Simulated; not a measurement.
## What a trial cell of AgPtBr₅ relaxes into

Computed with an electronic-structure code, DFT PBE, scalar-relativistic, plane waves, PAW. Cutoff 420 eV, Γ-centred k mesh, Gaussian smearing, no spin polarisation in the final step.

The start puts AgPtBr₅ on the sites of a reported YbGa5Co cell (P4/mmm, No. 123), with Ag in place of Yb, Pt in place of Co, Br in place of Ga, at a guessed volume.

```yaml
crystal:
  lattice:
    - [4.81973, 0.00000, 0.00000]
    - [0.00000, 4.81973, 0.00000]
    - [0.00000, 0.00000, 7.73803]
  atoms:
    - { symbol: Ag, position: [0.00000, 0.00000, 0.00000] }
    - { symbol: Pt, position: [0.00000, 0.00000, 0.50000] }
    - { symbol: Br, position: [0.50000, 0.50000, 0.00000] }
    - { symbol: Br, position: [0.50000, 0.00000, 0.30735] }
    - { symbol: Br, position: [0.00000, 0.50000, 0.30735] }
    - { symbol: Br, position: [0.50000, 0.00000, 0.69265] }
    - { symbol: Br, position: [0.00000, 0.50000, 0.69265] }
```

Cell and atoms relax at zero pressure; the relaxation can't lower the symmetry of the start.

The zero of energy is the elements' standard structures at the same level; no fitted shifts are applied.

**Question.** What does it relax into?

**Answer.** It keeps P4/mmm (No. 123), but not the shape of the type it started on. Conventional cell: a = 4.374 Å, c = 11.881 Å. Ag has 4 Br at 3.09 Å; around Pt lie 8 Br at 2.74 Å; around Br on Wyckoff site c (1 atom of the primitive cell) lie 4 Ag at 3.09 Å; Br on Wyckoff site i (4 atoms of the primitive cell) is coordinated by 2 Pt at 2.74 Å, 4 Br at 3.09 Å and 1 Br at 3.31 Å.

```cif
data_structure
_symmetry_space_group_name_H-M 'P4/mmm'
_symmetry_Int_Tables_number 123
_cell_length_a 4.3742
_cell_length_b 4.3742
_cell_length_c 11.8809
_cell_angle_alpha 90.000
_cell_angle_beta 90.000
_cell_angle_gamma 90.000
_cell_volume 227.32
loop_
_atom_site_label
_atom_site_type_symbol
_atom_site_symmetry_multiplicity
_atom_site_Wyckoff_symbol
_atom_site_fract_x
_atom_site_fract_y
_atom_site_fract_z
_atom_site_occupancy
Ag1 Ag 1 a 0.00000 0.00000 0.00000 1
Pt1 Pt 1 b 0.00000 0.00000 0.50000 1
Br1 Br 1 c 0.50000 0.50000 0.00000 1
Br2 Br 4 i 0.50000 0.00000 0.36090 1
```

**Question.** What are its volume, energy, density and gap?

**Answer.** The volume per atom is 32.5 Å³ and the density is 5.1 g/cm³. The energy over the elements is 0.23 eV/atom and the gap on the 8×8×4 mesh is 0 eV (a metal).

The final run used a 8×8×4 mesh on its 7-atom cell and 0.10 eV smearing. The k mesh leaves about 4 meV/atom of noise in metals. No dispersion correction is applied, so the spacing between layers, chains or molecules is poorly fixed, and with it the volume and density. Spin–orbit coupling is left out. A structure relaxed within its symmetry needn't be a true minimum. The steps took of the order of 11 core-minutes in all.